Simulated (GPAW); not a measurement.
CeN:

```xyz
2
Lattice="0.0000 2.5055 2.5055 2.5055 0.0000 2.5055 2.5055 2.5055 0.0000" Properties=species:S:1:pos:R:3 pbc="T T T"
Ce    2.5055    2.5055    2.5055
N     0.0000    0.0000    0.0000
```

The cell was built by a generator and isn't the measured one.

| Item | Value |
| --- | --- |
| Program | GPAW 26.7.0 |
| Task | relaxation of cell and atoms |
| Functional | LDA |
| Potentials or basis | the program's PAW data sets (release 1.2.1) made for this functional |
| Cutoff | 800 eV |
| Basis | pw |
| k mesh | 7 × 7 × 7 |
| Occupations | fermi-dirac, width 0.05 eV |
| Spin | collinear spin, ferromagnetic start |
| Starting moments | [1.0, 0.0] μB |
| Hubbard terms | Ce f U = 6 eV |

At the start: pressure -8.2 GPa; volume 15.73 Å³/atom.

How do energy, volume and symmetry change on relaxing?

Over 4 steps the energy falls by 16.6 meV/atom and the volume is 15.04 Å³/atom (-4.3 %); space group Fm-3m (No. 225, to 0.05 Å); moment 0.00 μB per cell.

Step by step:
```csv
step,energy change (eV),largest force (eV/Å),pressure (GPa),volume (Å³)
1,0.0000,0.0000,-8.17,31.46
2,-0.0213,0.0000,-5.22,30.92
3,-0.0331,0.0000,0.33,30.04
4,-0.0333,0.0000,-0.01,30.09
```

Final structure:
```xyz
2
Lattice="0.0000 2.4686 2.4686 2.4686 0.0000 2.4686 2.4686 2.4686 0.0000" Properties=species:S:1:pos:R:3 pbc="T T T"
Ce    2.4686    2.4686    2.4686
N     0.0000    0.0000    0.0000
```

Caveat: one-centre terms of the f shell are cut off; the magnetic or orbital state may not be the lowest; each step starts from the last one's moments, so a moment once lost doesn't come back; the real-space grid changes only in steps as the cell moves.

Cost: the LDA+U cell relaxation behind this (2 atoms in its input) needed 4.4 min of wall time on one thread of Arm Neoverse V1. The host was shared with other jobs, which can slow a run.
